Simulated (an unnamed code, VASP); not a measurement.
## Zr3Si in VASP and in the unnamed code

INCAR

```
SYSTEM = Zr3Si
PREC     = Accurate       ! precision mode
ENCUT    = 520            ! plane-wave cutoff, eV
EDIFF    = 1E-6           ! SCF threshold, eV
ISMEAR   = 0              ! smearing method
SIGMA    = 0.1            ! smearing width, eV
LREAL    = .FALSE.        ! projectors in reciprocal space
LASPH    = .TRUE.         ! aspherical terms in the spheres
NELM     = 80             ! most SCF steps
ALGO     = Normal         ! electronic algorithm
ISIF     = 2              ! what is computed and relaxed
LWAVE    = .FALSE.        ! write WAVECAR
LCHARG   = .TRUE.         ! write CHGCAR
GGA      = PE             ! functional
LELF     = .TRUE.         ! ELF
LVHAR    = .TRUE.       
NBANDS   = 28             ! bands
```

KPOINTS

```
regular mesh
0
G
  6 6 4
  0 0 0
```

POSCAR

```
Zr3Si
1.0
    3.8865348900      0.0000000000      0.0000000000
   -1.9432674500      3.3658379500      0.0000000000
    0.0000000000      0.0000000000      5.3277325800
Zr Si
3 1
Direct
    0.0000000000      0.0000000000      0.6313300100
    0.3333333300      0.6666666700      0.1549651800
    0.6666666700      0.3333333300      0.1549651800
    0.0000000000      0.0000000000      0.9930718900
```

Input for the unnamed code:

```yaml
crystal:
  lattice:
    - [3.88653489, 0.0, 0.0]
    - [-1.94326745, 3.36583795, 0.0]
    - [0.0, 0.0, 5.32773258]
  atoms:
    - { symbol: Zr, position: [0.0, 0.0, 0.63133001] }
    - { symbol: Zr, position: [0.33333333, 0.66666667, 0.15496518] }
    - { symbol: Zr, position: [0.66666667, 0.33333333, 0.15496518] }
    - { symbol: Si, position: [0.0, 0.0, 0.99307189] }
basis:
  ecutwfc: 420
kpoints:
  mp_grid: { grid: [6, 6, 4] }
hamiltonian:
  xc: pbe
scf:
  occupations: { method: gaussian, width: 0.1 }
  lower_state_search: "off"
output:
  forces: true
  stress: true
  eigenvalues: true
```

Alike in both runs: task single point; functional PBE; k mesh 6 × 6 × 4; occupations gaussian, width 0.1 eV; no spin polarisation.

|  | VASP | unnamed code |
| --- | --- | --- |
| version | VASP 6.6.1 | unnamed code |
| potentials or method | VASP PAW PBE potentials, release 64 (Zr_sv, Si) | scalar-relativistic, plane waves, PAW |
| plane-wave cutoff (eV) | 520 | 420 |
| valence electrons in the cell | 40 | 40 |

```csv
,VASP,unnamed code,unnamed code less VASP
gap on the k mesh at the Fermi level (eV),none,none,-
rms of the force components (eV/Å),5.865,5.848,-0.0162
```

Atom by atom the forces differ by 0.016 eV/Å (rms over components). A gap of «none» marks a metal or a gap that the smearing closes. The functional is the same, so the differences come from potentials, cutoffs and numerics.

Caveats: forces of over 1 eV/Å show positions far from the minimum, so gaps and moduli don't describe the material at rest.

Run times:

|  | VASP | unnamed code |
| --- | --- | --- |
| wall time | not given | 6.6 s |
| run on | 1 core | 1 thread |
| processor | Intel Xeon 6975P-C (Granite Rapids) | Intel Xeon at 2.5 GHz (Skylake/Cascade Lake) |
| launch command | `mpirun -np 1 vasp_std > vasp.out` | `dft run input.yaml --threads 1 --pin off --max-ram 2560MiB --backend cpu --events-out ev --progress --plain --runs-dir out` |

Each run was timed once on a shared host, so it is rough. A time includes anything else that the run computed. The unnamed code was a development build.
